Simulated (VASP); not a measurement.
Here is a VASP 6.6.1 calculation.

Contents of INCAR:

```
SYSTEM = CoO
PREC     = Accurate       ! precision mode
ENCUT    = 520            ! plane-wave cutoff, eV
EDIFF    = 1E-6           ! SCF threshold, eV
ISMEAR   = 0              ! smearing method
SIGMA    = 0.05           ! smearing width, eV
LREAL    = .FALSE.        ! projectors in reciprocal space
LASPH    = .TRUE.         ! aspherical terms in the spheres
NELM     = 120            ! most SCF steps
ALGO     = Normal         ! electronic algorithm
ISIF     = 2              ! what is computed and relaxed
LWAVE    = .FALSE.        ! write WAVECAR
LCHARG   = .FALSE.        ! write CHGCAR
ISPIN    = 2              ! spin polarisation
MAGMOM   = 0 0            ! initial moments
LORBIT   = 11             ! projections on sites
LMAXMIX  = 4              ! l up to which the mixer works
LDAU     = .TRUE.         ! DFT+U
LDAUTYPE = 2            
LDAUL    = 2 -1           ! shell
LDAUU    = 6 0            ! U, eV
LDAUJ    = 0 0          
LDAUPRINT= 1            
NBANDS   = 18             ! bands
```

The input KPOINTS:

```
regular mesh
0
G
  8 8 7
  0 0 0
```

The input POSCAR:

```
CoO
1.0
    2.8562992300      0.0000000000      0.0000000000
   -1.4281496100      2.4736276900      0.0000000000
    0.0000000000      0.0000000000      2.7876065300
Co O
1 1
Direct
    0.0000000000      0.0000000000      0.0000000000
    0.6666666667      0.3333333333      0.5000000000
```

Potentials or basis: VASP PAW LDA potentials, release 64 (Co, O).

Run with:

```console
$ cat potpaw_LDA.64/Co/POTCAR potpaw_LDA.64/O/POTCAR > POTCAR
$ mpirun -np 1 vasp_std > vasp.out
```

Question: Estimate the net moment.

Answer: 0.00 μB per cell.

Question: What does it give for the pressure?

Answer: -36.1 GPa.

Question: What does it give for the band gap on the k mesh?

Answer: None (metal or under the smearing width).

Eigenvalues of the final occupation matrices:
```tsv
site	spin	trace	eigenvalues
site 1 d	1	3.71	0.42 0.42 0.95 0.95 0.97
site 1 d	2	3.71	0.42 0.42 0.95 0.95 0.97
```

Caveat: the pressure on the cell as given is tens of GPa.

Timing: the LDA+U single point behind this (2 atoms in its input) took 24 s of wall time on one MPI rank of Intel Xeon Platinum 8488C (Sapphire Rapids). The host was shared with other jobs.
